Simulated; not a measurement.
input.yaml

```yaml
crystal:
  lattice:
    - [4.4491468304, 0.0, 0.0]
    - [-2.2245734152, 3.8530741803, 0.0]
    - [0.0, 0.0, 2.788191274]
  atoms:
    - { symbol: Re, position: [0.0, 0.0, 1.0] }
    - { symbol: Re, position: [0.3333333333, 0.6666666667, 0.5] }
    - { symbol: Re, position: [0.6666666667, 0.3333333333, 0.5] }
hamiltonian:
  xc: revpbe
  pseudopotentials:
    kind: paw
    paw:
      Re: "pseudopotentials/Re.paw"
basis:
  ecutwfc: 420
  fft_grid_basis: typed
kpoints:
  mp_grid: { grid: [9, 9, 13], shift: [0, 0, 0] }
magnetization:
  spin_polarized: false
scf:
  occupations: { method: fermi_dirac, width: 0.1 }
  lower_state_search: "off"
output:
  stress: true
```

Output

```
Engine: dft, aarch64-unknown-linux-gnu
Pseudopotentials: kind: paw
Pseudopotential: Re, paw, valence charge 15, recommended cutoff 420 eV (normal) 
Functional definition: revPBE
  parameter kappa = 1.245
  parameter beta = 0.06672455060314922
  exchange = pbe_x(kappa = kappa, mu = beta*pi^2/3)
  correlation = pbe_c(beta = beta)
Crystal: 3 atoms, lattice volume = 47.798 Å³
Basis set: ecut = 420 eV, 939 PW (Γ)
Bands: 27, of which v1, the nominal top of the filled ones, is band 23 counted from 1 (22 counted from 0)
Symmetry: 24 space group operations
Space group: P6/mmm (ITA 191), of the structure as read, at distance tolerance 3.6e-5 Å
k-points: 84 of 1053
Non-local potential: Re, projectors of the file, l = 0: 3, l = 1: 2, l = 2: 2, l = 3: 1
PAW form: soft (Blöchl's): semilocal exchange-correlation on the pseudo side does not see the compensation charge
PAW frozen core: Re, regenerated for the run's functional, and the local potential with it (the file was generated under x = pbe(κ = 0.804, μ = 0.2195149727645171), c = pbe(β = 0.06672455060314922))
PAW one-centre angular grid: Re, 590 points (default); XC on 64 Gauss nodes
Initial density: superposition of atomic densities (neutral atoms: chi_scale 0, normalization atom), corrected by the library's trained network
Initial wavefunctions: pseudopotential atomic-orbital guess
Functional: x = revpbe(κ = 1.245, μ = 0.2195149727645171), c = pbe(β = 0.06672455060314922)
SCF iter   1: F=—  HF=-32631.284725 eV  |F-HF|=—  |Δ(HF+E_count)|=         —  Δρ=9.97e-3  dr2=5.14e-2  ethr=1.77e-3  ⟨swp⟩=5.1  Hψ=8116  notcnv=0
SCF iter   2: F=—  HF=-32631.287230 eV  |F-HF|=—  |Δ(HF+E_count)|=   2.50e-3  Δρ=6.33e-3  dr2=2.52e-2  ethr=1.14e-4  ⟨swp⟩=1.0  Hψ=2940  notcnv=0
SCF iter   3: F=—  HF=-32631.286919 eV  |F-HF|=—  |Δ(HF+E_count)|=   3.12e-4  Δρ=5.78e-4  dr2=7.82e-5  ethr=5.59e-5  ⟨swp⟩=2.0  Hψ=2624  notcnv=0
SCF iter   4: F=—  HF=-32631.286921 eV  |F-HF|=—  |Δ(HF+E_count)|=   2.46e-6  Δρ=1.58e-4  dr2=1.02e-5  ethr=1.74e-7  ⟨swp⟩=2.9  Hψ=4491  notcnv=0
SCF iter   5: F=—  HF=-32631.286919 eV  |F-HF|=—  |Δ(HF+E_count)|=   2.15e-6  Δρ=2.15e-5  dr2=1.63e-7  ethr=2.28e-8  ⟨swp⟩=2.9  Hψ=4257  notcnv=0
SCF iter   6: F=-32631.286919 eV  HF=-32631.286919 eV  |F-HF|=2.14e-9  |Δ(HF+E_count)|=   2.47e-8  Δρ=4.77e-6  dr2=3.38e-9  ethr=2.22e-10  ⟨swp⟩=4.0  Hψ=7142  notcnv=0
SCF 1 converged in 6 iterations: F = -32631.286919 eV  dr2 = 3.38e-9
SCF converged after 6 iterations
Free energy (F): -32631.286919 eV
Harris-Foulkes:  -32631.286919 eV  (|F-HF|=2.14e-9)
Internal energy: -32631.208645 eV  (E = F + TS)
E sigma→0 (E₀):  -32631.247782 eV
Entropy (-TS):   -0.078274 eV (-26.091 meV/atom)
Fermi energy:    21.962150 eV
--- Per-component energies (eV) ---
  E_band       = -303.175461
  E_kinetic    = 1613.187745
  E_local      = -2493.424220  (includes V_loc(G=0)·N_el)
  E_nonlocal   = 145.490528
  E_hartree    = 883.184422
  E_xc         = -1209.010192
  E_vxc        = -906.567044  (∫ρ·V_xc dr)
  E_paw        = -26003.464990  (= ΣΔE_a)
  E_vpaw       = -428.232150  (= ΣTr[D̂ρ^β])
  E_aug_tail   = -0.000210  (compensation charges beyond the density's cutoff)
  E_ewald      = -5567.131833
  E_core_change = -0.039894  (= ΣΔE_core)
  E_smearing   = -0.078274  (= −TS)
  E_closure    = -0.000000  (closes the sum)
  Σ components = -32631.286919   (vs F -32631.286919, Δ=0.00e0)
--- Stress (GPa, compression-positive) ---
      -12.359441       0.000000       0.000000
        0.000000     -12.359441       0.000000
        0.000000       0.000000     -11.787193
  P = ⅓ Tr σ = -12.1687 GPa (-121.687 kbar)
```

Launched by

```sh
dft run input.yaml --threads 2 --pin off --max-ram 5120MiB --backend cpu --events-out ev --progress --plain --runs-dir out
```

On 2 threads of Arm Neoverse V2 (shared host) this took about 2.2 s of wall time and 4.1 s of CPU time.
